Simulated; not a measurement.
**Nb, simple cubic: geometry optimisation**

Theory: DFT, RPBE, plane waves (420 eV) with PAW, scalar-relativistic. The PAW files were generated under PBE, with cores re-solved for the functional.

k-point mesh 12×12×12, Fermi-Dirac smearing 0.1 eV, no spin polarisation. Cell and atoms relax.

Starting structure:

```
CELL_PARAMETERS angstrom
2.68760 0.00000 0.00000
0.00000 2.68760 0.00000
0.00000 0.00000 2.68760
ATOMIC_POSITIONS crystal
Nb 0.00000 0.00000 0.00000
```

**Question.** What cell does the relaxation end in?

**Answer.** Pm-3m with a = 2.738 Å; 20.52 Å³ per atom against 19.41 at the start (5.7 %).

**Question.** How much energy does the relaxation gain?

**Answer.** 25.3 meV per atom.

Path of the relaxation (the plane waves are chosen anew near the end, which can shift the energy a little):

| step | E − E(final) (meV/atom) | V (Å³/atom) | P (GPa) | max force (eV/Å) |
| --- | --- | --- | --- | --- |
| 0 | 25.28 | 19.413 | 7.70 | 0.000 |
| 1 | 0.22 | 20.524 | -0.06 | 0.000 |
| 2 | 0.22 | 20.515 | 0.00 | 0.000 |
| 3 | 0.00 | 20.515 | -0.01 | 0.000 |

Run time: the RPBE relaxation behind this took 2.7 s of wall time on 2 threads (processor not recorded). The program was a development build.
